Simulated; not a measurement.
A trial form of SnGe3Te4

Theory: DFT PBE, scalar-relativistic, plane waves, PAW. Cutoff 420 eV, Gaussian smearing, Γ-centred meshes. Cell and atoms relax first on a coarse mesh, the cell is then made exact in the group found at 0.06 to 0.08 Å, and last on a converged mesh; the steps can't lower the symmetry of their start. No spin polarisation.

The guess for SnGe3Te4 was proposed by analogy with related compounds (Pm, No. 6). Its size is a guess.

Space group Pm (No. 6). a = 4.300 Å, b = 4.250 Å, c = 11.700 Å, α = 90.00°, β = 90.00°, γ = 90.00°
```
atom  site  symmetry       x       y       z
  Sn    1a         m  0.0800  0.0000  0.1200
  Ge    1b         m  0.5800  0.5000  0.3800
  Ge    1b         m  0.9200  0.5000  0.8800
  Ge    1a         m  0.4200  0.0000  0.6200
  Te    1a         m  0.0100  0.0000  0.3550
  Te    1b         m  0.5100  0.5000  0.1450
  Te    1b         m  0.9900  0.5000  0.6450
  Te    1a         m  0.4900  0.0000  0.8550
```

Energies over the elements count from the elements' standard structures at the same level, with no fitted energy shifts. The references include grey tin.

**Question.** Describe the relaxed structure.

**Answer.** The symmetry stays Pm (No. 6). The volume per atom grows by 11.6 %, from 26.7 to 29.8 Å³. The shortest distance goes from 2.77 Å (Ge–Te and Sn–Te) to 2.80 Å (Ge–Te). The end is written in a standard setting, so origin, axes and order of atoms can differ from the start's. Conventional cell: a = 4.438 Å, b = 4.313 Å, c = 12.467 Å, β = 90.7°. Sn is surrounded by 5 Te at 3.03–3.11 Å and 1 Te at 3.40 Å; Ge on its first site has 3 Te at 2.81–2.91 Å and 3 Te at 3.32–3.34 Å; Ge on its second site has 3 Te at 2.80–2.89 Å, 2 Te at 3.33 Å and 1 Te at 3.54 Å; Ge on its third site is surrounded by 3 Te at 2.85–2.89 Å and 3 Te at 3.25–3.33 Å; Te on its first site is surrounded by 3 Ge at 2.85–2.91 Å, 2 Ge at 3.32 Å and 1 Sn at 3.40 Å; 3 more sites not described.

```cif
data_structure
_symmetry_space_group_name_H-M 'Pm'
_symmetry_Int_Tables_number 6
_cell_length_a 4.4382
_cell_length_b 4.3130
_cell_length_c 12.4672
_cell_angle_alpha 90.000
_cell_angle_beta 90.709
_cell_angle_gamma 90.000
_cell_volume 238.63
loop_
_atom_site_label
_atom_site_type_symbol
_atom_site_symmetry_multiplicity
_atom_site_Wyckoff_symbol
_atom_site_fract_x
_atom_site_fract_y
_atom_site_fract_z
_atom_site_occupancy
Sn1 Sn 1 a 0.28128 0.00000 0.88259 1
Ge1 Ge 1 b 0.79169 0.50000 0.63323 1
Ge2 Ge 1 b 0.71920 0.50000 0.14138 1
Ge3 Ge 1 a 0.17119 0.00000 0.38238 1
Te1 Te 1 a 0.22604 0.00000 0.61009 1
Te2 Te 1 b 0.78248 0.50000 0.85895 1
Te3 Te 1 b 0.73964 0.50000 0.36586 1
Te4 Te 1 a 0.28850 0.00000 0.12551 1
```

**Question.** How does it come out in energy, and is it a metal?

**Answer.** The formation energy is −0.122 eV/atom and the gap on the 8×8×4 mesh of the 8-atom cell is 0.44 eV.

Whether it is stable depends on the other phases of the system, which aren't compared here.

The last run used Gaussian smearing of 0.02 eV. Spin–orbit coupling, which can matter for Te, is left out. Kohn–Sham gaps at this level usually fall short of measured ones. The missing spin–orbit coupling can work the other way here. The reference form of Te is held partly by dispersion forces, which this level lacks. A structure relaxed within its symmetry needn't be a true minimum.

Time and hardware: of two of the runs behind this (PBE cell relaxation; inputs of 8 atoms), the shorter took 1.9 min of wall time and the longer 14 min, on 1 to 4 threads of Intel Xeon at 2.5 GHz (Skylake/Cascade Lake). Launch command of the longer: `dft run input.yaml --threads 1 --pin off --max-ram 2560MiB --backend cpu --events-out ev --progress --plain --runs-dir out`. The hosts were shared, so the times are rough. The program was a development build.
